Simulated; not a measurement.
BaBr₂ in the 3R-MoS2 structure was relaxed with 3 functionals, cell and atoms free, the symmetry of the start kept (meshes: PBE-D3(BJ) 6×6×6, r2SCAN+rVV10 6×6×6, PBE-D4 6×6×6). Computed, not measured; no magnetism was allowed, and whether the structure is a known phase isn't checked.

The r2SCAN+rVV10 result:
```cif
data_structure
_symmetry_space_group_name_H-M 'R3m:H'
_symmetry_Int_Tables_number 160
_cell_length_a 4.6330
_cell_length_b 4.6330
_cell_length_c 19.5423
_cell_angle_alpha 90.000
_cell_angle_beta 90.000
_cell_angle_gamma 120.000
_cell_volume 363.26
loop_
_atom_site_label
_atom_site_type_symbol
_atom_site_symmetry_multiplicity
_atom_site_Wyckoff_symbol
_atom_site_fract_x
_atom_site_fract_y
_atom_site_fract_z
_atom_site_occupancy
Ba1 Ba 3 a 0.00000 0.00000 0.00039 1
Br1 Br 3 a 0.33333 0.66667 0.09312 1
Br2 Br 3 a 0.00000 0.00000 0.23982 1
```

It is trigonal, R3m (No. 160); a = 4.633 Å, c = 19.542 Å in the conventional setting, 40.36 Å³ an atom. Ba is surrounded by 6 Br at 3.23–3.24 Å; Br is surrounded by 3 Ba at 3.23 Å; Br is surrounded by 3 Ba at 3.24 Å.

(1) What lattice does PBE-D4 give?

(2) What lattice does PBE-D3(BJ) give?

Answers

(1) a = 4.633 Å, c = 19.544 Å; the volume differs by 0.0 % from r2SCAN+rVV10's. Ba has 6 Br at 3.23–3.24 Å; Br has 3 Ba at 3.23 Å; Br has 3 Ba at 3.24 Å.

(2) a = 4.629 Å, c = 19.543 Å; the volume differs by -0.2 % from r2SCAN+rVV10's. Ba is surrounded by 6 Br at 3.23–3.24 Å; Br is surrounded by 3 Ba at 3.23 Å; Br is surrounded by 3 Ba at 3.24 Å.

Wall time of the runs with 3 atoms in the input: PBE band structure, 19 s; PBE-D4 relaxation, 19 s; PBE-D3(BJ) relaxation, 64 s; r2SCAN+rVV10 relaxation, 2.5 min. They ran on 2 threads of Intel Xeon at 2.5 GHz (Skylake/Cascade Lake). The times give a sense of scale, and aren't a controlled comparison. The hosts were shared with other jobs. The program was a development build.
